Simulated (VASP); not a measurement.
**RbCl: single point with PBE**

Crystal: RbCl.

```xyz
2
Lattice="0.0000 3.4146 3.3058 3.4146 0.0000 3.3058 3.4146 3.4146 0.0000" Properties=species:S:1:pos:R:3 pbc="T T T"
Rb    0.0000    0.0000    0.0000
Cl    3.4146    3.4146    3.3058
```

The cell was built by a generator and needn't be a form met in nature.

The cell isn't the ideal one: biaxial_xy strain +3.3%.

- Program: VASP 6.6.1
- Task: single point
- Functional: PBE
- Potentials or basis: VASP PAW PBE potentials, release 64 (Rb_sv, Cl)
- Cutoff: 520 eV
- k mesh: 6 × 6 × 6
- Occupations: fermi-dirac, width 0.02 eV
- Spin: no spin polarisation

```json
{"Pressure": "-0.3 GPa", "Band gap on the k mesh": "4.73 eV, direct"}
```

Stress tensor (GPa, compression positive):
```
-0.56  0.00  0.00
 0.00 -0.56  0.00
 0.00  0.00  0.24
```

Levels at points of the mesh, in eV from the valence-band top:
```csv
k point,band 6,band 7,band 8,band 9,band 10,band 11
"(0.00, 0.00, 0.00)",-0.03,-0.03,0.00,4.73,7.85,7.85
"(0.50, 0.00, 0.00)",-0.77,-0.30,-0.29,7.46,7.66,9.80
"(0.50, 0.50, 0.00)",-0.31,-0.14,-0.14,6.20,7.73,9.37
"(0.50, 0.00, 0.50)",-0.36,-0.13,-0.10,6.25,7.68,9.20
```

Wall time 26 s on 1 thread of Intel(R) Xeon(R) 6975P-C (Granite Rapids), with other jobs on the host, peak memory 0.21 GiB.
